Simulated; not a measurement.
# RuRhO₂, a cell with some sites substituted

```
Rh Ru O
1.0
     1.49817    2.59329   -0.02460
    -1.43036    2.55414    0.05886
    -0.19743   -1.67437    6.08401
Rh Ru O
1 1 2
Direct
  0.98445 0.01279 0.00098
  0.51383 0.46735 0.49101
  0.11844 0.10302 0.34145
  0.89225 0.87237 0.66883
```

The numbers come from plane-wave PAW DFT: PBE, non-collinear spin, 420 eV, 7×7×3 (shifted by 0, 0.5, 0.5 steps) k points, fermi-dirac occupations (width 0.0402 eV). Nothing was relaxed.

Magnetic state (reached from a saved solution, and it need not be the lowest): Ru2 along (0.03, 0.27, -0.96).

- Stress: The pressure is 16.4 GPa (compression positive), so with the atoms held at these fractions the cell would first expand; the forces are large, so a full relaxation may end otherwise. The principal stresses 6.0, 13.8, 29.4 GPa differ, so its shape would change too.
- Moments: Ru2 0.94 μB of spin moment in Bader basins; net size 1.26 μB a cell.
- Charges: Bader charges in e: Ru +1.55, Rh +0.37, O -0.96. In the mean Ru gives up most and O takes most.
- Formation energy: -0.30 eV an atom against the elements' usual phases (free molecules for gases, crystals otherwise, with no correction for O₂ or N₂), so it is bound against them; other compounds may still compete. Relaxing would lower it.
- Contacts: Ru–O at 1.91 Å: least valence density 0.99 e/Å³ and ELF 0.23 there. Rh–O at 2.03 Å: least valence density 0.70 e/Å³ and ELF 0.18 there. These are pseudo-fields; inside the PAW spheres they differ from the all-electron ones.
- Forces: The largest is on O3: 3.54 eV/Å, components (-0.94, 0.30, -3.39). It makes 133° with the line to a nearest neighbour, Ru2 at 1.91 Å.
- Electronic structure: It is a metal, with about 3.9 states/eV a cell as the mean within 0.25 eV of the Fermi level, mostly Ru d (42 %), Rh d (41 %) and O p (13 %).

Origin: a cell with some sites substituted, so it need not be a known compound. Caveats: the k mesh is coarse if the cell is a metal; atoms or cell far from equilibrium.

Cost: the run behind this (4 atoms in its input) took 34 s on 2 threads (processor not recorded). The command was `dft run input.yaml --threads 2 --pin off --max-ram 5120MiB --backend cpu --events-out ev --progress --plain --runs-dir out`. The program was a development build.
